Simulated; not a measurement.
# TmO₄: competing structures

Level of theory: DFT PBE, scalar-relativistic, plane waves, PAW, and for the lanthanide a 4f-in-core norm-conserving potential. All cells share a 690 eV cutoff and Γ-centred k meshes spaced at most about 0.3 Å⁻¹ (about 0.25 or finer for metals, 2π included). No spin polarisation.

The zero of energy is the elements' standard structures at the same level (O₂ as a molecule); no fitted shifts are applied.

Temperature and zero-point effects are left out. The comparison covers the computed candidates alone. No dispersion correction is applied, so the spacing and binding between layers, chains or molecules are poorly described (R-3m), and this can change margins and order among such cells. In I4/mmm, R-3m, P4/mmm, F-43m, Im-3m and others an odd number of valence electrons (the lanthanide is held trivalent, its 4f shell in the core) allows no gap without spin; another valence of the lanthanide, a larger cell or a magnetic state could open one. A magnetic state wasn't ruled out in cells without spin, among them I4/mmm, R-3m, P4/mmm, F-43m, Im-3m and others.

Invented guesses were relaxed alike, and ends that match in structure were merged. ΔE counts from the first row. Coordination counts O atoms around Tm (those within 1.25 times the shortest such distance or 1.15 times the sum of covalent radii, 1.27 where that leaves under three). The ends were matched against large subsets of the Crystallography Open Database and the Materials Project, so a missing match doesn't prove that a structure is unreported.

```tsv
#	reached from	type and space group	atoms	Å³/atom	coordination	ΔE (meV/atom)	gap on mesh (eV)	in databases
1	NbF4 type (I4/mmm)	I4/mmm (No. 139)	5	12.2	Tm 6	0	0.00	no match
2	SbPb4 type (R-3m)	R-3m (No. 166)	5	16.0	Tm 6	108	0.00	no match
3	random cell	P4/mmm (No. 123)	5	17.5	Tm 8	138	0.00	no match
4	random cell	F-43m (No. 216)	5	11.0	Tm 12	255	0.00	no match
5	MnGa4 type (Im-3m)	Im-3m (No. 229)	5	13.6	Tm 8	285	0.00	no match
6	random cell	Pm-3m (No. 221)	5	16.3	Tm 6	745	0.00	no match
```

The lowest: Space group I4/mmm (No. 139), tetragonal, a = 4.488 Å, c = 6.050 Å. Tm has 4 O at 2.24 Å and 2 O at 2.39 Å; around O on a site of symmetry mmm lie 2 Tm at 2.24 Å and 4 O at 2.33 Å; around O on a site of symmetry 4mm lie 1 O at 1.27 Å, 4 O at 2.33 Å and 1 Tm at 2.39 Å. Its energy over the elements is −0.81 eV/atom. A negative formation energy is needed for stability but isn't enough: competing phases decide. An observed structure of this formula, if there is one, may be missing.

```yaml
crystal:
  lattice:
    - [-2.24404, 2.24404, 3.02501]
    - [2.24404, -2.24404, 3.02501]
    - [2.24404, 2.24404, -3.02501]
  atoms:
    - { symbol: Tm, position: [0.00000, 0.00000, 0.00000] }
    - { symbol: O, position: [0.50000, 0.00000, 0.50000] }
    - { symbol: O, position: [0.00000, 0.50000, 0.50000] }
    - { symbol: O, position: [0.39485, 0.39485, 0.00000] }
    - { symbol: O, position: [0.60515, 0.60515, 0.00000] }
```

The second: Space group R-3m (No. 166), trigonal, a = 3.269 Å, c = 25.965 Å. Tm is surrounded by 6 O at 2.16 Å; around O on its first site lie 3 Tm at 2.16 Å; around O on its second site lie 3 O at 1.92 Å (long against the sum of covalent radii). Counting O atoms around Tm, the first and the second both have Tm 6. The first holds O–O pairs (shortest 1.27 Å, as in superoxide); in the second the shortest O–O distance is 1.92 Å. Cells relaxed within their symmetry can be saddle points.

```cif
data_structure
_symmetry_space_group_name_H-M 'P 1'
_symmetry_Int_Tables_number 1
_cell_length_a 8.8584
_cell_length_b 8.8584
_cell_length_c 8.8584
_cell_angle_alpha 21.267
_cell_angle_beta 21.267
_cell_angle_gamma 21.267
_cell_volume 80.11
loop_
_atom_site_label
_atom_site_type_symbol
_atom_site_fract_x
_atom_site_fract_y
_atom_site_fract_z
_atom_site_occupancy
Tm1 Tm 0.00000 0.00000 0.00000 1
O1 O 0.62588 0.62588 0.62588 1
O2 O 0.17315 0.17315 0.17315 1
O3 O 0.82685 0.82685 0.82685 1
O4 O 0.37412 0.37412 0.37412 1
```

Some candidate types were left out of the draw beforehand, so a known form may be missing.

The lanthanide is trivalent by construction, without f bands, f moments or other valences. The reference runs of the other elements, and any phases without the lanthanide, used 420 eV, which shifts energies against them by under 10 meV/atom. The lanthanide's reference is the lowest of its hcp, dhcp and fcc cells.
